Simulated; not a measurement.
The calculation used an electronic-structure code, DFT PBE, scalar-relativistic, plane waves, PAW. Several structures of Ta2Mo were relaxed, and the powder pattern of one of them was computed from 10° to 70° in 2θ (λ = 1.5406 Å; lines under 1 % are left out).

Cu Kα1 powder pattern (kinematic, no thermal factors).
2θ (°) (relative intensity): 24.61 (12), 28.49 (42), 40.73 (100), 48.17 (5), 50.45 (12), 58.96 (17), 64.87 (2), 66.77 (17)

Problem. Which structure gives it?
A.

Space group Cmcm (No. 63). a = 4.564 Å, b = 9.787 Å, c = 4.650 Å, α = 90.00°, β = 90.00°, γ = 90.00°
```
atom  site  symmetry       x       y       z
  Ta    4c       m2m  0.5000  0.9212  0.7500
  Ta    4c       m2m  0.5000  0.7520  0.2500
  Mo    4c       m2m  0.5000  0.5818  0.7500
```

B.

Space group I4/mmm (No. 139). a = 3.244 Å, b = 3.244 Å, c = 9.872 Å, α = 90.00°, β = 90.00°, γ = 90.00°
```json
{"atom": "Ta", "site": "4e", "symmetry": "4mm", "x": "0.5000", "y": "0.5000", "z": "0.1596"}
{"atom": "Mo", "site": "2a", "symmetry": "4/mmm", "x": "0.0000", "y": "0.0000", "z": "0.0000"}
```

C.

Space group Fm-3m (No. 225). a = 6.261 Å, b = 6.261 Å, c = 6.261 Å, α = 90.00°, β = 90.00°, γ = 90.00°
| atom | site | symmetry | x | y | z |
| --- | --- | --- | --- | --- | --- |
| Ta | 8c | -43m | 0.2500 | 0.2500 | 0.7500 |
| Mo | 4a | m-3m | 0.0000 | 0.0000 | 0.0000 |

Solution. C. Its strongest line, at 2θ = 40.73°, has d = λ/(2 sin θ) = 2.213 Å and is the (2 2 0) reflection of the conventional Fm-3m cell with a = 6.261 Å. The others have their strongest lines at 39.0° (A); 39.0° (B).

The cells needn't be stable.
